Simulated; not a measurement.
## rocksalt-structured RhSb

Method: r²SCAN, scalar-relativistic; no spin polarisation; PAW, 500 eV, Γ-centred 12×12×12 mesh, 0.05 eV Gaussian smearing; PAW files: the program's generated set soft_2.

```yaml
crystal:
  lattice:
    - [0.00000, 2.69268, 2.69268]
    - [2.69268, 0.00000, 2.69268]
    - [2.69268, 2.69268, 0.00000]
  atoms:
    - { symbol: Rh, position: [0.50000, 0.50000, 0.50000] }
    - { symbol: Sb, position: [0.00000, 0.00000, 0.00000] }
```

This is a trial structure; measured cells of the compound in the Crystallography Open Database are in space group Pnma.

The run above is the reference. The same cell was run again with other input settings; several of them aren't fit for production, so the rows show the settings' effect and aren't properties of the material.

| keys changed | outcome | ΔE (meV/atom) | P (GPa) | gap on the mesh (eV) | cell moment (μB) | largest force component (eV/Å) | SCF iterations | rough core-seconds | new warnings |
| --- | --- | --- | --- | --- | --- | --- | --- | --- | --- |
| none (reference) | converged | 0.0 | 0.0 | metal | – | 0.000 | – | – | – |
| hamiltonian.dispersion: "d4" | converged | – | -1.7 | metal | – | 0.000 | 7 | 12 | – |
| hamiltonian.hubbard: {"sites": [{"species": "Rh", "l": "d", "u_eff": 2.0}], "double_counting": "fll"}; accuracy: "high" | converged | – | -0.4 | metal | – | 0.000 | 11 | 24 | filled band counts differ across k points |
| scf.initial_density.chi_scale: 0.3; hamiltonian.xc: "r2scan" → "lda"; accuracy: "low" | converged | – | -6.1 | metal | – | 0.000 | 8 | 6 | – |
| scf.algorithm: "density_mixing"; scf.occupations.method: "gaussian" → "fermi_dirac"; scf.occupations.width: 0.05 → 0.3; scf.n_extra_bands: 8 | converged | -0.8 | 1.1 | metal | – | 0.000 | 7 | 13 | – |
| scf.initial_density.chi_scale: 0.1 | converged | 0.0 | 0.0 | metal | – | 0.000 | 8 | 16 | – |
| scf.convergence.dr2_threshold: 1e-08 | converged | 0.0 | 0.0 | metal | – | 0.000 | 8 | 15 | stress scf threshold loose |

These changes also left energy (to 0.1 meV/atom), pressure, gap, moment and forces as in the reference: scf.convergence.dr2_threshold: 1e-11; accuracy: "medium".

ΔE is the energy with the smearing extrapolated to zero. It is left out where the change alters the Hamiltonian or the spin treatment. The varied runs start from atomic densities (corrected by the program's trained start where that serves), with the default search for lower states unless a row changes it.

Task: What happens with these changes: scf.occupations.method: "gaussian" → "cold"; scf.occupations.width: 0.05 → 0.001; basis.ecutwfc: 500 → "700 eV"?

Result: outcome converged, ΔE (meV/atom) -0.5, P (GPa) 0.0, gap on the mesh (eV) metal, largest force component (eV/Å) 0.000, SCF iterations 7, rough core-seconds 22.

Changing scf.initial_density.chi_scale only steers the path to self-consistency, so the energy stays within 0.5 meV/atom.

The pair part of a dispersion correction pulls inward (a three-body part mostly pushes out), and in metals and ionic crystals with large ions it often overbinds.

1 further run (cut off, refused for memory, with changed atoms or starts, or in doubt) is left out.

Of the reference: Scalar-relativistic only: spin–orbit splittings of the heavy atoms' levels are missing.

Hardware for the timed runs behind this: 2 threads of Arm Neoverse N1. The hosts were shared with other jobs. The program was a development build.
